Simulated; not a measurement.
Formation energy of NaFeO2-type TlBiS2

The computed numbers are results of PBE, scalar-relativistic (no spin polarisation) in a plane-wave PAW code at 420 eV, 10×10×10 k-mesh, Gaussian smearing of 0.05 eV; PAW files: the program's generated set soft_2.

The start was a prototype's sites filled with these elements; the Crystallography Open Database holds the compound in this structure.

The structure is trigonal, space group R-3m (No. 166). The conventional cell has a = 4.157 Å, b = 4.157 Å, c = 22.347 Å, α = 90.00°, β = 90.00°, γ = 120.00°. Tl (site symmetry -3m) has 6 S at 3.23 Å as nearest neighbours. Bi (site symmetry -3m) has 6 S at 2.87 Å as nearest neighbours. Around S (site symmetry 3m) lie 3 Bi at 2.87 Å and 3 Tl at 3.23 Å. (Neighbours are counted to 15 % beyond the shortest distance.)

The elements were computed in their standard states with the same datasets, cutoff and functional. Total energies depend on the potentials used, so only differences within one code and one set of settings carry meaning.

Energy of the relaxed cell (4 atoms, smearing extrapolated to zero): -25646.531 eV. Elements, in eV/atom: Tl -11444.149, Bi -12396.551, S -902.059.

What is the formation energy?

[-25646.531 − (1 × -11444.149 + 1 × -12396.551 + 2 × -902.059)] / 4 = -0.43 eV/atom, or -41 kJ per mole of atoms.

The value is for 0 K, without zero-point energy. Uncorrected semilocal values for oxides, chalcogenides and halides often miss by tenths of an eV an atom. A negative value shows stability against the elements alone, not against other compounds or structures.

 Scalar-relativistic only: spin–orbit splittings of the heavy atoms' levels are missing. The relaxed cell is 5 % larger in volume than the cell of this structure in the Crystallography Open Database (26.59 Å³/atom, 2006).

The PBE single point behind this (4 atoms in its input) took 83 s on 2 threads of Arm Neoverse N1, with a peak memory of 0.95 GiB. The command was `dft run input.yaml --threads 2 --pin off --max-ram 2662MiB --backend cpu --events-out ev --progress --plain --runs-dir out`. The host was shared, and the program was a development build.
